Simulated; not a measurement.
# ThN (CrB type): response to moved atoms and strain

Aim: move atoms of ThN (CrB type) or strain its cell, and read the forces, the stress and the rise in energy. This structure was made by substitution into a known type, so it needn't be the compound's stable form.

Method: DFT PBEsol, scalar-relativistic, plane waves, PAW.

### Step 1. Starting point

Symmetry: Cmcm, No. 63, orthorhombic system. Conventional cell: a = 3.462 Å, b = 11.071 Å, c = 3.625 Å, α = 90.00°, β = 90.00°, γ = 90.00°. Th (site symmetry m2m) is surrounded by 5 N at 2.51 to 2.52 Å. Around N (site symmetry m2m) lie 5 Th at 2.51 to 2.52 Å.

Structure file:

```xyz
4
Lattice="1.7308 -5.5353 0.0000 1.7308 5.5353 0.0000 0.0000 0.0000 3.6253" Properties=species:S:1:pos:R:3 pbc="T T T"
Th    1.7308   -4.0090    0.9063
Th    1.7308    4.0090    2.7190
N     1.7308   -1.4886    0.9063
N     1.7308    1.4886    2.7190
```

This cell comes from an earlier session at PBEsol: 17.366 Å³/atom at 0.00 GPa, on a 10×10×8 mesh.

The changes: atom 3 (N) moved 0.05 Å along x; strain e2 = -0.02, atoms carried along.

### Step 2. Atom 3 (N) moved 0.05 Å along x

Contents of input.yaml:

```yaml
crystal:
  lattice:
    - [1.730790476, -5.5352836855, 0.0]
    - [1.730790476, 5.5352836855, 0.0]
    - [0.0, 0.0, 3.6252937527]
  atoms:
    - { symbol: Th, position: [0.8621329704, 0.1378670296, 0.25] }
    - { symbol: Th, position: [0.1378670296, 0.8621329704, 0.75] }
    - { symbol: "N", position: [0.6489120096, 0.3799765246, 0.25] }
    - { symbol: "N", position: [0.3655322575, 0.6344677425, 0.75] }
basis:
  ecutwfc: 420
  ecutrho_ratio: 4
kpoints:
  mp_grid: { grid: [10, 10, 8] }
hamiltonian:
  xc: pbesol
scf:
  occupations: { method: gaussian, width: 0.05 }
output:
  forces: true
  stress: true
  eigenvalues: true
  write_density: true
  write_potential: true
  elf: true
  volumetric_format: npy
```

On the command line:

```sh
> dft run input.yaml --threads 4 --pin off --max-ram 4096MiB --backend cpu --events-out ev --progress --plain --runs-dir out
```

The log of the run (excerpt; [...] marks lines left out):

```text
Warning: RAYON_NUM_THREADS=4 ignored (pool sized by the plan → 4); use --threads N
[...]
Pseudopotentials: kind: paw
Pseudopotential: Th, paw, valence charge 12, recommended cutoff 420 eV (normal), Th.paw
Pseudopotential: N, paw, valence charge 5, recommended cutoff 420 eV (normal), N.paw
Functional definition: PBEsol
[...]
Crystal: 4 atoms, lattice volume = 69.464 Å³
Basis set: ecut = 420 eV, 1363 PW (Γ), exchange–correlation on 80×80×50 points (8 copies of the dense FFT grid, shifted against one another)
Bands: 21, of which v1, the nominal top of the filled ones, is band 17 counted from 1 (16 counted from 0)
Symmetry: 2 space group operations
Space group: Pm (ITA 6), of the structure as read, at distance tolerance 4.1e-5 Å
k-points: 260 of 800 (time reversal used)
[...]
SCF iter   1: F=—  HF=-26874.291779 eV  |F-HF|=—  |Δ(HF+E_count)|=         —  Δρ=1.26e-2  dr2=1.75e-1  ethr=1.77e-3  ⟨swp⟩=5.0  Hψ=25798  notcnv=0
[...]
SCF iter   8: F=-26874.253724 eV  HF=-26874.253724 eV  |F-HF|=2.48e-8  |Δ(HF+E_count)|=   3.06e-8  Δρ=6.78e-6  dr2=3.33e-8  ethr=2.94e-10  ⟨swp⟩=12.7  Hψ=42722  notcnv=0
[...]
SCF converged after 8 iterations
Free energy (F): -26874.253724 eV
[...]
E sigma→0 (E₀):  -26874.252811 eV
Entropy (-TS):   -0.001826 eV (-0.456 meV/atom)
Fermi energy:    16.562595 eV
[...]
--- Forces (eV/Å), atoms counted from 1 ---
  atom   1  Th    -0.01693022     0.00636600     0.00000000
  atom   2  Th     0.27718383    -0.00560905     0.00000000
  atom   3  N     -0.23719811     0.00355104     0.00000000
  atom   4  N     -0.02304540    -0.00438152     0.00000000
[...]
--- Stress (GPa, compression-positive) ---
        0.096545      -0.302617       0.000000
       -0.302617      -0.034340       0.000000
        0.000000       0.000000       0.100710
  P = ⅓ Tr σ = 0.0543 GPa (0.543 kbar)
--- Band table (eV; the first three rows and the last of 260) ---
  k-point 0: bands = ["-22.7223", "-22.4336", "-2.2128", "-0.6960", "-0.1720", "-0.0353", "0.1554", "0.2074", "2.4733", "2.7726", "13.5557", "13.9001", "13.9504", "13.9697", "14.2334", "14.2408", "14.5533", "15.9474", "16.8183", "17.2537", "18.0154"]
[...]
```

Wall time 15 s (4 threads of Arm Neoverse V2, shared host); peak memory 0.59 GiB.

Read off: volume 17.366 Å³/atom, pressure 0.05 GPa, no gap.

Forces on the atoms, as numbers:

| atom | x (eV/Å) | y (eV/Å) | z (eV/Å) |
| --- | --- | --- | --- |
| Th1 | -0.017 | 0.006 | 0.000 |
| Th2 | 0.277 | -0.006 | 0.000 |
| N3 | -0.237 | 0.004 | 0.000 |
| N4 | -0.023 | -0.004 | 0.000 |

Density in a lattice plane of the grid's cell (edges 5.80 and 5.80 Å, at 0.250 of the third edge), which holds Th and N.

Ten even steps from ' ' (0.07 e/Å³) to '@' (3.53 e/Å³):
```
                          ..::========--::..    
                          ..----==----..        
                        ....::::::....          
                        ........                
                                                
                                                
                                        ......  
                                    ..::::::..  
                                ..::======::..  
      ....                    ..==**##**--..    
  ..::::....                ::++%%@@%%++::..    
::------::..              ::++%%@@@@++::..  ....
======--::              ::++@@@@%%++::..  ..::--
======--..            ::==%%@@%%++::......--====
--==--..            ..--++##**--......::------::
====::            ..::--==--::..  ..::----::..::
==::..            ..::::::..    ..::----::..::--
::..              ......      ..::==--::..::--==
                            ..::====::::::----::
                            ..--==------==--..  
```
Columns run along the first of these edges and rows up along the second, over one cell in 24 and 20 even steps from the bottom left corner. Atoms in the plane (fractional): Th at (0.86, 0.14), N at (0.65, 0.38).

ELF in the same plane.

Ten even steps from ' ' (0.01) to '@' (0.84):
```
..::..........::::--::::--**@@@@@@%%@@@@@@##==::
::............::----::::++##@@@@@@@@@@%%++::....
::..........::----::::--++##%%@@@@%%**--....::::
::........::------::::::==**####++--::....::----
--::::::::--==--::....::--------......::--======
==--::--------::..............    ..--++******++
==--------::::............      ..==**%%%%%%%%**
==--::::::::........        ..::++##@@@@@@@@%%**
--::::::::::::....        ..--**%%@@@@@@@@@@%%++
::--==++++==--....      ..==##%%@@%%%%@@@@%%**--
==##%%%%##**--::..    ::==##@@%%++==**@@%%**--::
%%@@@@@@%%**--..    ::++##@@##--..==%%%%**----**
@@@@@@@@%%++::    ::++%%@@%%==..==##%%++::==##@@
##%%@@@@##--....::++##@@@@##==**%%##==::++%%%%##
==%%@@%%==....::==##@@@@@@%%%%%%##==--**%%**--::
**@@%%++::..::==**%%@@@@@@@@%%**----**%%==..  ..
@@%%**::..::--++##%%@@@@@@##++::==##%%--      ++
@@**::..::::--++**##%%##**==::==%%%%==      ==@@
++::..::::::--==++++++++--::==%%@@##::  ::**%%%%
::..::::....::--------::::==%%@@@@**==**%%@@%%++
```
Columns run along the first of these edges and rows up along the second, over one cell in 24 and 20 even steps from the bottom left corner. Atoms in the plane (fractional): Th at (0.86, 0.14), N at (0.65, 0.38).

Both are smooth fields of the valence electrons: close to the nuclei they are not physical.

The highest ELF values outside the cores: 0.84 in the shell around N, 0.7 Å from N; 0.84 beside N, off the lines to its neighbours, 0.6 Å from N.

### Step 3. Strain e2 = -0.02, atoms carried along

Contents of input.yaml:

```yaml
crystal:
  lattice:
    - [1.730790476, -5.4245780118, 0.0]
    - [1.730790476, 5.4245780118, 0.0]
    - [0.0, 0.0, 3.6252937527]
  atoms:
    - { symbol: Th, position: [0.8621329704, 0.1378670296, 0.25] }
    - { symbol: Th, position: [0.1378670296, 0.8621329704, 0.75] }
    - { symbol: "N", position: [0.6344677425, 0.3655322575, 0.25] }
    - { symbol: "N", position: [0.3655322575, 0.6344677425, 0.75] }
basis:
  ecutwfc: 420
  ecutrho_ratio: 4
kpoints:
  mp_grid: { grid: [10, 10, 8] }
hamiltonian:
  xc: pbesol
scf:
  occupations: { method: gaussian, width: 0.05 }
output:
  forces: true
  stress: true
  eigenvalues: true
```

On the command line:

```sh
> dft run input.yaml --threads 4 --pin off --max-ram 4096MiB --backend cpu --events-out ev --progress --plain --runs-dir out
```

The log of the run (excerpt; [...] marks lines left out):

```text
Warning: RAYON_NUM_THREADS=4 ignored (pool sized by the plan → 4); use --threads N
[...]
[... 4 set-up lines as earlier in the session ...]
[...]
Crystal: 4 atoms, lattice volume = 68.074 Å³
Basis set: ecut = 420 eV, 1331 PW (Γ), exchange–correlation on 80×80×50 points (8 copies of the dense FFT grid, shifted against one another)
Bands: 21, of which v1, the nominal top of the filled ones, is band 17 counted from 1 (16 counted from 0)
Symmetry: 8 space group operations
Space group: Cmcm (ITA 63), of the structure as read, at distance tolerance 4.1e-5 Å
k-points: 155 of 800
[...]
SCF iter   1: F=—  HF=-26874.277368 eV  |F-HF|=—  |Δ(HF+E_count)|=         —  Δρ=1.27e-2  dr2=1.59e-1  ethr=1.77e-3  ⟨swp⟩=5.0  Hψ=15626  notcnv=0
[...]
SCF converged after 7 iterations
Free energy (F): -26874.242784 eV
[...]
E sigma→0 (E₀):  -26874.241677 eV
Entropy (-TS):   -0.002214 eV (-0.553 meV/atom)
Fermi energy:    16.945169 eV
[...]
--- Forces (eV/Å), atoms counted from 1 ---
  atom   1  Th     0.00000000    -0.29786769     0.00000000
  atom   2  Th     0.00000000     0.29786769     0.00000000
  atom   3  N      0.00000000     0.14743206     0.00000000
  atom   4  N      0.00000000    -0.14743206     0.00000000
[...]
--- Stress (GPa, compression-positive) ---
        0.954578       0.000000       0.000000
        0.000000       4.048945       0.000000
        0.000000       0.000000       1.865776
  P = ⅓ Tr σ = 2.2898 GPa (22.898 kbar)
--- Band table (eV; the first three rows and the last of 155) ---
  k-point 0: bands = ["-22.3395", "-22.0076", "-1.9508", "-0.3695", "0.2041", "0.3324", "0.5954", "0.6142", "2.8113", "3.1695", "13.9160", "14.2388", "14.2585", "14.3363", "14.5735", "14.6041", "14.7850", "16.4564", "17.4052", "17.5172", "18.3996"]
[...]
```

Run time: 3.9 s. Hardware: 4 threads of Arm Neoverse V2, shared host; peak memory 0.49 GiB.

In short: volume 17.019 Å³/atom, pressure 2.29 GPa, a metal on this mesh.

Forces on the atoms, as numbers:

| atom | x (eV/Å) | y (eV/Å) | z (eV/Å) |
| --- | --- | --- | --- |
| Th1 | 0.000 | -0.298 | 0.000 |
| Th2 | 0.000 | 0.298 | 0.000 |
| N3 | 0.000 | 0.147 | 0.000 |
| N4 | 0.000 | -0.147 | 0.000 |

### Step 4. The distortions side by side

| change | change of free energy (meV/atom) | largest force (eV/Å) | largest change of stress (GPa) |
| --- | --- | --- | --- |
| atom 3 (N) moved 0.05 Å along x | 1.49 | 0.277 | 0.30 |
| strain e2 = -0.02, atoms carried along | 4.22 | 0.298 | 4.07 |

Moving atom 3 by 0.05 Å meets a restoring force of 0.237 eV/Å along the move, a force constant of about 4.7 eV/Å². The strain e2 = -0.02 changes that stress component by +4.07 GPa (compression positive), a ratio of 204 GPa; that is a secant over a finite strain with the atoms carried along, not the elastic constant. No change lowers the energy by more than 0.5 meV/atom; other distortions weren't tried. Spin–orbit coupling is left out, though the cell holds Th; in elements this heavy it can shift levels and gaps by tenths of an eV. No dispersion term is included, so distances between weakly bound layers or units are the least certain numbers.
